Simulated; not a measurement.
**AuCu3-type EuMn3**

Computed with an electronic-structure code (plane waves, PAW, 420 eV cutoff): PBE, scalar-relativistic, collinear spin, 8×8×8 k-mesh, Gaussian smearing of 0.05 eV; PAW files: the program's generated set soft_2.

```yaml
crystal:
  lattice:
    - [4.12634, 0.00000, 0.00000]
    - [0.00000, 4.12634, 0.00000]
    - [0.00000, 0.00000, 4.12634]
  atoms:
    - { symbol: Eu, position: [0.00000, 0.00000, 0.00000] }
    - { symbol: Mn, position: [0.00000, 0.50000, 0.50000] }
    - { symbol: Mn, position: [0.50000, 0.50000, 0.00000] }
    - { symbol: Mn, position: [0.50000, 0.00000, 0.50000] }
```

The start was a prototype's sites filled with these elements, not a measured cell.

Magnetic state: ferrimagnetic, site spin moments Eu 6.54; Mn -3.43 μB.

The geometry was relaxed with PBE and stays fixed; the gap of the first row includes a band path, the others are on their meshes. A negative pressure means that the level wants a smaller cell.

| level | k-mesh | gap (eV) | P (GPa) | largest spin moment (μB) | f electrons (Löwdin) | rough cost (core-min) |
| --- | --- | --- | --- | --- | --- | --- |
| PBE | 8×8×8 | metal | 0.0 | 6.54 | 6.63 | – |

(1) One more run on this cell gave a gap of zero (metallic), a pressure of -0.3 GPa, a largest spin moment of 6.12 μB. Which level was it?
A. PBEsol (8×8×8)
B. LDA (8×8×8)
C. PBE with spin–orbit coupling, moments started along [001] (8×8×8)
D. r²SCAN (8×8×8, 500 eV)

(2) One more run on this cell gave a gap of zero (metallic), a pressure of 3.3 GPa, a largest spin moment of 6.74 μB. Which level was it?
A. PBE with spin–orbit coupling, moments started along [001] (8×8×8)
B. PBEsol (8×8×8)
C. r²SCAN (8×8×8, 500 eV)
D. LDA (8×8×8)

1 further run on this cell is left out: an axis equivalent by symmetry, a state in doubt, or a level under which the cell is compressed.

Answers:

(1) C.

(2) C.

The levels offered and not asked for:
```csv
level,k-mesh,gap (eV),P (GPa),largest spin moment (μB),f electrons (Löwdin),rough cost (core-min)
LDA,8×8×8,metal,-9.9,6.47,6.63,–
PBEsol,8×8×8,metal,-5.1,6.51,6.63,–
```

**Why the levels differ.**

To first order a pressure P at this geometry moves the equilibrium volume by ΔV/V ≈ P/B0, with B0 = 67 GPa from PBE's equation of state: PBE with spin–orbit coupling −0.26/66.7 = −0.4 %, about 17.5 Å³/atom; r²SCAN 3.29/66.7 = +4.9 %, about 18.4 Å³/atom; PBEsol −5.14/66.7 = −7.7 %, about 16.2 Å³/atom (from 17.56). These are estimates, not relaxations, and those over 6 % overshoot where the cell shrinks, since it stiffens.

The pressures rise from LDA over PBEsol to PBE. The gradient terms favour an uneven density and so weaken the binding; PBEsol's are smaller than PBE's, and LDA has none.

Site moments are integrated over atomic spheres, and over Gaussian weights of 0.5 Å with spin–orbit coupling, which catches less, so rows with and without it don't compare exactly; the coupling itself also lowers spin moments.

Without a U the 4f levels of Eu lie too near the Fermi level, so their share of the states there, and what hangs on it, is overstated. The run wasn't fully tested for a lower electronic state.

Levels after the first row that show no cost went on from its state.

Pressures are a third of the stress tensor's trace; costs are rough, on shared cores (Arm Neoverse V1).
